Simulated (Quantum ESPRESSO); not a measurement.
# SrO (Fm-3m): zone-centre phonons

Aim: the zone-centre modes of SrO (Fm-3m).

Method: DFT LDA, scalar-relativistic, plane waves, PseudoDojo norm-conserving pseudopotentials, in Quantum ESPRESSO 7.5.

The database entry behind the starting cell differs from later determinations by our own check (about 0.5 % short), so it need not match the best structure at ambient conditions.

### 1. Starting point

The structure is cubic, space group Fm-3m (No. 225). The conventional cell has a = 5.133 Å, b = 5.133 Å, c = 5.133 Å, α = 90.00°, β = 90.00°, γ = 90.00°. Nearest to Sr lie 6 O at 2.57 Å. O has 6 Sr at 2.57 Å nearest. Farther neighbours and most contacts between anions are not listed.

Structure file:

```cif
data_structure
_symmetry_space_group_name_H-M 'P 1'
_symmetry_Int_Tables_number 1
_cell_length_a 3.6293
_cell_length_b 3.6293
_cell_length_c 3.6293
_cell_angle_alpha 60.000
_cell_angle_beta 60.000
_cell_angle_gamma 60.000
_cell_volume 33.80
loop_
_atom_site_label
_atom_site_type_symbol
_atom_site_fract_x
_atom_site_fract_y
_atom_site_fract_z
_atom_site_occupancy
Sr1 Sr 0.50000 0.50000 0.50000 1
O2 O 0.00000 0.00000 0.00000 1
```

### 2. A first look

Before anything dear is run, a loose run with smearing shows whether this is a metal and how far the cell is from rest.

probe.in

```
&control
   calculation = 'scf'
   prefix = 'x'
   outdir = './tmp'
   pseudo_dir = './pseudo'
   tprnfor = .true.
   tstress = .true.
   verbosity = 'high'
/
&system
   ibrav = 2
   celldm(1) = 9.69920831
   nat = 2
   ntyp = 2
   ecutwfc = 92.0
   occupations = 'smearing'
   smearing = 'gaussian'
   degauss = 0.01
/
&electrons
   conv_thr = 1.0d-07
   mixing_beta = 0.7
   electron_maxstep = 100
/
ATOMIC_SPECIES
 Sr     87.6200  Sr.upf
 O      15.9990  O.upf
ATOMIC_POSITIONS crystal
 Sr     0.500000000   0.500000000   0.500000000
 O      0.000000000   0.000000000   0.000000000
K_POINTS automatic
 6 6 6 0 0 0
```

The run is started by

```
$ OMP_NUM_THREADS=1 mpirun -n 4 pw.x -nk 4 -in probe.in > probe.out
```

Log:

```text
[banners, grids, parts of the stress and lines that vanish by symmetry left out]
Program PWSCF v.7.5
     bravais-lattice index     =            2
     lattice parameter (alat)  =       9.6992  a.u.
[...]
kinetic-energy cutoff     =      92.0000  Ry
     charge density cutoff     =     368.0000  Ry
     scf convergence threshold =      1.0E-07
[...]
Exchange-correlation= SLA  PW   NOGX NOGC
                           (   1   4   0   0   0   0   0)
[...]
48 Sym. Ops., with inversion, found
[...]
(     0          1          0      )
                  (     0          0          1      )
[...]
(  0.0000000  1.0000000  0.0000000 )
                  (  0.0000000  0.0000000  1.0000000 )
[...]
(     1          0         -1      )
                  (     0          0         -1      )
[...]
(  0.0000000 -1.0000000  0.0000000 )
[...]
(     0          1         -1      )
                  (     0          1          0      )
[...]
( -1.0000000  0.0000000  0.0000000 )
                  (  0.0000000  1.0000000  0.0000000 )
[...]
number of k points=    16  Gaussian smearing, width (Ry)=  0.0100
[...]
End of self-consistent calculation
[...]
the Fermi energy is     8.9047 ev
!    total energy              =    -101.81953948 Ry
[...]
convergence has been achieved in   9 iterations
[...]
atom    1 type  1   force =     0.00000000    0.00000000    0.00000000
     atom    2 type  2   force =     0.00000000    0.00000000   -0.00000000
[...]
Total force =     0.000000     Total SCF correction =     0.000000
[...]
total   stress  (Ry/bohr**3)                   (kbar)     P=      -40.14
[...]
XML data file, charge density, pseudopotentials, collected wavefunctions

   JOB DONE.
```

Run time: 3.4 s. Hardware: 4 MPI ranks of Arm Neoverse V2, shared host; 13 s of CPU time.

Numbers from this step:

| Item | Value |
| --- | --- |
| volume per atom | 16.90 Å³ |
| pressure | -4.014 GPa |
| gap on the k-mesh | 3.163 eV |

A gap of 3.2 eV opens on this mesh, so the crystal is taken as an insulator; the start stands at -4.0 GPa.

### 3. Relaxing the cell and atoms

The relaxation runs at a cutoff a fifth above that of the response, since stress converges more slowly with the basis than frequencies do. Forces and stress are brought to rest with tight thresholds.

relax.in

```
&control
   calculation = 'vc-relax'
   prefix = 'x'
   outdir = './tmp'
   pseudo_dir = './pseudo'
   tprnfor = .true.
   tstress = .true.
   forc_conv_thr = 2.0d-05
   etot_conv_thr = 1.0d-07
   nstep = 40
/
&system
   ibrav = 2
   celldm(1) = 9.69920831
   nat = 2
   ntyp = 2
   ecutwfc = 110
   occupations = 'fixed'
   nbnd = 10
/
&electrons
   conv_thr = 1.0d-11
   mixing_beta = 0.7
   electron_maxstep = 100
/
&ions
/
&cell
   press_conv_thr = 0.2
/
ATOMIC_SPECIES
 Sr     87.6200  Sr.upf
 O      15.9990  O.upf
ATOMIC_POSITIONS crystal
 Sr     0.500000000   0.500000000   0.500000000
 O      0.000000000   0.000000000   0.000000000
K_POINTS automatic
 8 8 8 0 0 0
```

The run is started by

```
$ OMP_NUM_THREADS=1 mpirun -n 4 pw.x -nk 4 -in relax.in > relax.out
```

Log:

```text
[banners, grids, parts of the stress and lines that vanish by symmetry left out]
[banner, memory and clock lines left out]
Program PWSCF v.7.5

[...]
kinetic-energy cutoff     =     110.0000  Ry
     charge density cutoff     =     440.0000  Ry
     scf convergence threshold =      1.0E-11
[...]
energy convergence thresh.=      1.0E-07
     force convergence thresh. =      2.0E-05
     press convergence thresh. =      2.0E-01
     Exchange-correlation= SLA  PW   NOGX NOGC
                           (   1   4   0   0   0   0   0)
[...]
48 Sym. Ops., with inversion, found
[...]
number of k points=    29
[...]
End of self-consistent calculation
[...]
highest occupied, lowest unoccupied level (ev):     7.6744   10.8375
!    total energy              =    -101.81955841 Ry
[...]
convergence has been achieved in  14 iterations
[...]
atom    1 type  1   force =     0.00000000    0.00000000   -0.00000000
     atom    2 type  2   force =     0.00000000   -0.00000000    0.00000000
     Total force =     0.000000     Total SCF correction =     0.000000
[...]
total   stress  (Ry/bohr**3)                   (kbar)     P=      -40.14
[...]
number of bfgs steps    =   0
[...]
CELL_PARAMETERS (alat=  9.69920831)
[...]
ATOMIC_POSITIONS (crystal)
Sr               0.5000000000        0.5000000000        0.5000000000
O                0.0000000000        0.0000000000       -0.0000000000
[...]
New effective cutoffs (rho, wfc):  445.86  111.49
[...]
End of self-consistent calculation
[...]
highest occupied, lowest unoccupied level (ev):     7.9057   11.0544
!    total energy              =    -101.82053689 Ry
[...]
convergence has been achieved in   8 iterations
[...]
atom    1 type  1   force =     0.00000000    0.00000000   -0.00000000
     atom    2 type  2   force =     0.00000000    0.00000000    0.00000000
     Total force =     0.000000     Total SCF correction =     0.000000
[...]
total   stress  (Ry/bohr**3)                   (kbar)     P=      -21.58
[...]
number of bfgs steps    =   1
[...]
CELL_PARAMETERS (alat=  9.69920831)
[...]
ATOMIC_POSITIONS (crystal)
Sr               0.5000000000        0.5000000000        0.5000000000
O                0.0000000000        0.0000000000       -0.0000000000
[...]
New effective cutoffs (rho, wfc):  452.85  113.24
[...]
End of self-consistent calculation
[...]
highest occupied, lowest unoccupied level (ev):     8.1753   11.3052
!    total energy              =    -101.82089276 Ry
[...]
convergence has been achieved in  11 iterations
[...]
atom    1 type  1   force =     0.00000000    0.00000000    0.00000000
     atom    2 type  2   force =     0.00000000    0.00000000    0.00000000
     Total force =     0.000000     Total SCF correction =     0.000000
[...]
total   stress  (Ry/bohr**3)                   (kbar)     P=        1.79
[...]
number of bfgs steps    =   2
[...]
CELL_PARAMETERS (alat=  9.69920831)
[...]
ATOMIC_POSITIONS (crystal)
[...]
New effective cutoffs (rho, wfc):  452.32  113.11
[...]
End of self-consistent calculation
[...]
highest occupied, lowest unoccupied level (ev):     8.1546   11.2860
!    total energy              =    -101.82089503 Ry
[...]
convergence has been achieved in   6 iterations
[...]
atom    1 type  1   force =     0.00000000    0.00000000    0.00000000
     atom    2 type  2   force =     0.00000000    0.00000000   -0.00000000
     Total force =     0.000000     Total SCF correction =     0.000000
[...]
total   stress  (Ry/bohr**3)                   (kbar)     P=       -0.07
[...]
number of bfgs steps    =   3
[...]
small trust_radius: resetting bfgs history
[...]
CELL_PARAMETERS (alat=  9.69920831)
[...]
ATOMIC_POSITIONS (crystal)
[...]
New effective cutoffs (rho, wfc):  452.33  113.11
[...]
End of self-consistent calculation
[...]
highest occupied, lowest unoccupied level (ev):     8.1550   11.2864
!    total energy              =    -101.82089504 Ry
[...]
convergence has been achieved in   4 iterations
[...]
atom    1 type  1   force =     0.00000000    0.00000000    0.00000000
     atom    2 type  2   force =    -0.00000000   -0.00000000   -0.00000000
     Total force =     0.000000     Total SCF correction =     0.000000
[...]
total   stress  (Ry/bohr**3)                   (kbar)     P=       -0.03
[...]
bfgs converged in   5 scf cycles and   4 bfgs steps
[...]
End of BFGS Geometry Optimization
     Final enthalpy           =    -101.8208950357 Ry
     File ./tmp/x.bfgs deleted, as requested
[...]
CELL_PARAMETERS (alat=  9.69920831)
[...]
ATOMIC_POSITIONS (crystal)
Sr               0.5000000000        0.5000000000        0.5000000000
O               -0.0000000000       -0.0000000000        0.0000000000
[...]
Final scf calculation at the relaxed structure.
[...]
kinetic-energy cutoff     =     110.0000  Ry
     charge density cutoff     =     440.0000  Ry
     scf convergence threshold =      1.0E-13
[...]
press convergence thresh. =      2.0E-01
     Exchange-correlation= SLA  PW   NOGX NOGC
                           (   1   4   0   0   0   0   0)
[...]
48 Sym. Ops., with inversion, found
[...]
number of k points=    29
[...]
c_bands:  1 eigenvalues not converged
     c_bands:  1 eigenvalues not converged
[...]
End of self-consistent calculation
[...]
highest occupied, lowest unoccupied level (ev):     8.1550   11.2864
!    total energy              =    -101.82089166 Ry
[...]
convergence has been achieved in  17 iterations
[...]
atom    1 type  1   force =     0.00000000    0.00000000   -0.00000000
     atom    2 type  2   force =    -0.00000000   -0.00000000    0.00000000
     Total force =     0.000000     Total SCF correction =     0.000000
[...]
total   stress  (Ry/bohr**3)                   (kbar)     P=       -0.02
[...]
XML data file, charge density, pseudopotentials, collected wavefunctions
```

Run time: 32 s. Hardware: 4 MPI ranks; 2.2 min of CPU time.

Step by step:

```tsv
step	energy less that of the first step (eV)	largest force (eV/Å)	pressure (GPa)	volume (Å³)
1	0.0000	0.0000	-4.01	33.80
2	-0.0133	0.0000	-2.16	33.12
3	-0.0182	0.0000	0.18	32.35
4	-0.0182	0.0000	-0.01	32.41
5	-0.0182	0.0000	0.00	32.41
6	-0.0181	0.0000	0.00	32.41
```

```tsv
conventional cell, symmetrised	before	after	change
a (Å)	5.133	5.061	-1.4 %
b (Å)	5.133	5.061	-1.4 %
c (Å)	5.133	5.061	-1.4 %
volume (Å³/atom)	16.90	16.20	-4.1 %
```

The relaxed structure:

```cif
data_structure
_symmetry_space_group_name_H-M 'P 1'
_symmetry_Int_Tables_number 1
_cell_length_a 3.5787
_cell_length_b 3.5787
_cell_length_c 3.5787
_cell_angle_alpha 60.000
_cell_angle_beta 60.000
_cell_angle_gamma 60.000
_cell_volume 32.41
loop_
_atom_site_label
_atom_site_type_symbol
_atom_site_fract_x
_atom_site_fract_y
_atom_site_fract_z
_atom_site_occupancy
Sr1 Sr 0.50000 0.50000 0.50000 1
O2 O 0.00000 0.00000 0.00000 1
```

The last row of the table of steps is pw.x's closing run on a basis chosen anew for the final cell, so its energy can jump.

Read from the output:

```yaml
volume_per_atom: 16.20 Å³
pressure: -0.002 GPa
gap_on_the_k_mesh: 3.131 eV
```

The volume changes by -4.1 % from the cell with which this run began.

### 4. Ground state

The response is built on this ground state, so it is converged far tighter than an energy would need. With a gap, occupations are fixed, which also allows the response to an electric field.

scf.in

```
&control
   calculation = 'scf'
   prefix = 'x'
   outdir = './tmp'
   pseudo_dir = './pseudo'
   tprnfor = .true.
   tstress = .true.
/
&system
   ibrav = 2
   celldm(1) = 9.56386808
   nat = 2
   ntyp = 2
   ecutwfc = 92.0
   occupations = 'fixed'
   nbnd = 10
/
&electrons
   conv_thr = 1.0d-12
   mixing_beta = 0.7
   electron_maxstep = 100
/
ATOMIC_SPECIES
 Sr     87.6200  Sr.upf
 O      15.9990  O.upf
ATOMIC_POSITIONS crystal
 Sr     0.500000000   0.500000000   0.500000000
 O      0.000000000   0.000000000   0.000000000
K_POINTS automatic
 8 8 8 0 0 0
```

The run is started by

```
$ OMP_NUM_THREADS=1 mpirun -n 4 pw.x -nk 4 -in scf.in > scf.out
```

Log:

```text
[banners, grids, parts of the stress and lines that vanish by symmetry left out]
[banner, memory and clock lines left out]
Program PWSCF v.7.5

[...]
kinetic-energy cutoff     =      92.0000  Ry
     charge density cutoff     =     368.0000  Ry
     scf convergence threshold =      1.0E-12
[...]
Exchange-correlation= SLA  PW   NOGX NOGC
                           (   1   4   0   0   0   0   0)
[...]
48 Sym. Ops., with inversion, found
[...]
number of k points=    29
[...]
End of self-consistent calculation
[...]
highest occupied, lowest unoccupied level (ev):     8.1550   11.2864
!    total energy              =    -101.82088143 Ry
[...]
convergence has been achieved in  14 iterations
[...]
atom    1 type  1   force =     0.00000000    0.00000000    0.00000000
     atom    2 type  2   force =    -0.00000000   -0.00000000   -0.00000000
     Total force =     0.000000     Total SCF correction =     0.000000
[...]
total   stress  (Ry/bohr**3)                   (kbar)     P=        0.02
[...]
XML data file, charge density, pseudopotentials, collected wavefunctions
```

Elapsed: 6.9 s, on 4 MPI ranks; 27 s of CPU time.

Read from the output:

```
pressure : 0.002 GPa
```

The cell stands at 0.002 GPa, close enough for phonons.

(Part 1 of 4 ends here.)

[Host names and launcher messages were left out of these logs when they were recorded.]

[Logs are printed without paths, hosts, clocks, repeated set-up lines and the standing remarks that a program may print on its own settings, such as how far it seeks lower states.]

[Hosts, paths, dates, database ids (printed as entryN), source tags and the programs' standing remarks are cut or masked in the printed files.]
